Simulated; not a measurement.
WC-type EuN

Level of theory: DFT, r²SCAN, scalar-relativistic, collinear spin; plane waves to 500 eV with PAW datasets, 12×12×12 k-mesh, Gaussian smearing of 0.05 eV. The datasets are the program's generated set soft_2.

```
Eu N
1.0
     3.43760    0.00000    0.00000
    -1.71880    2.97705    0.00000
     0.00000    0.00000    3.13256
Eu N
1 1
Direct
  0.00000 0.00000 0.00000
  0.66667 0.33333 0.50000
```

This is a trial structure; measured cells of the compound in the Crystallography Open Database are in space group Fm-3m (rock salt).

The geometry is fixed. Moments are started on Eu in several ways. q is the propagation vector of an order in a doubled cell, in units of this cell's reciprocal vectors; doubled cells take an equivalent mesh or are counted from a ferromagnetic run in the same cell, unless said otherwise. Energies count from the first row, the state in which the cell was relaxed.

The starts:
- ferromagnetic
- no spin polarisation
- antiparallel, q = (0, 1/2, 0)
- antiparallel, q = (0, 1/2, 1/2)

Which start ends lowest?

Lowest: ferromagnetic.

```tsv
start	largest typed moment (μB)	ΔE (meV/atom)	gap on the mesh (eV)	P (GPa)	final spin moments (μB)
ferromagnetic	6.95	0.0	metal	0.0	Eu 6.32; N -0.54
no spin polarisation	0.00	3245.3	0.78	-6.6	none
antiparallel, q = (0, 1/2, 0)	6.00*	45.4	metal	-0.7	Eu 6.24, -6.24; N -0.21, 0.21
antiparallel, q = (0, 1/2, 1/2)	6.00*	59.3	metal	-0.8	Eu 6.22, -6.22
```

A star marks runs that didn't start from the typed moments alone: the program put its own moment for the open shell in their place.

1 further start is left out (unconverged or without a whole record).

The program noted a lower state or an instability beside: antiparallel, q = (0, 1/2, 0); antiparallel, q = (0, 1/2, 1/2). The lower rows of the table may be what it saw.

The moments on the other atoms differ between rows, so the energies hold more than the order of the magnetic atoms.

Eu holds between six and seven f electrons here, with holes on the anions, a state that this level describes badly.

The atoms aren't at rest in: antiparallel, q = (0, 1/2, 1/2) (forces up to 0.22 eV/Å), so relaxing would lower that row.

The cell was relaxed in the state of the first row, and its shape doesn't suit: antiparallel, q = (0, 1/2, 0) (uneven stress of 3.0 GPa); antiparallel, q = (0, 1/2, 1/2) (uneven stress of 2.2 GPa).

Only orders that fit these small cells were tried, so the real crystal's order may be another.

Without a U the 4f levels of Eu lie too near the Fermi level, so their share of the states there, and what hangs on it, is overstated. Spin–orbit coupling, which matters for such heavy elements, is left out. Site moments are of spin, integrated over atomic spheres. For an f⁶ shell, the formal count of Eu here, Hund's rules give L = S = 3 and J = 0, a non-magnetic ion. Spin-polarised DFT, with or without U, favours a large spin moment instead, a known failure, so moments and magnetic energies here aren't predictions.

The open shells may stand above their lowest state.

Wall times, where recorded: r2SCAN fixed-volume relaxation (2 atoms), 59 s; r2SCAN single point (5 runs, 2 to 4 atoms), 61 s to 3.7 min each. They ran on 2 threads of Arm Neoverse V2. Launch command: `dft run input.yaml --threads 2 --pin off --max-ram 2662MiB --backend cpu --events-out ev --progress --plain --runs-dir out`. The times give a sense of scale, and aren't a controlled comparison. The hosts were shared with other jobs. The program was a development build.
